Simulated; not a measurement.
# PaAs (rocksalt): the equilibrium volume, part 4 of 4

Aim: the volume at which the pressure of PaAs (rocksalt) vanishes. The cell was built by placing the elements on the sites of a structure type; the runs don't test whether it is the stable form.

DFT PBE+U (U_eff = 3 eV on Pa 5f), scalar-relativistic, plane waves, PAW. Earlier steps stand in the parts before.

**8. Summary of results**

The summary covers parts 1 to 4. Changes of volume or cell count from the first structure of part 1.

| quantity | value |
| --- | --- |
| volume | 25.919 Å³/atom |
| pressure | 0.14 GPa |
| conventional cell | a = 5.919 Å, b = 5.919 Å, c = 5.919 Å, α = 90.00°, β = 90.00°, γ = 90.00° |
| gap on the mesh | none (metal) |
| spin moments in spheres | Pa 0.91 μB |

Over the 5 runs shown the cell moved from 28.93 to 25.92 Å³/atom, a change of -10.4 %, where the pressure is zero within 0.14 GPa. Open d and f shells can converge to several self-consistent states; these numbers belong to the ones reached here. Spin–orbit coupling is left out, though the cell holds Pa; in elements this heavy it can shift levels and gaps by tenths of an eV.

Cost: 5 timed runs behind this (PBE+U single point; inputs of 2 atoms) took 53 s to 5.7 min of wall time each (median 2.4 min), on 2 threads (processor not recorded). The program was a development build.
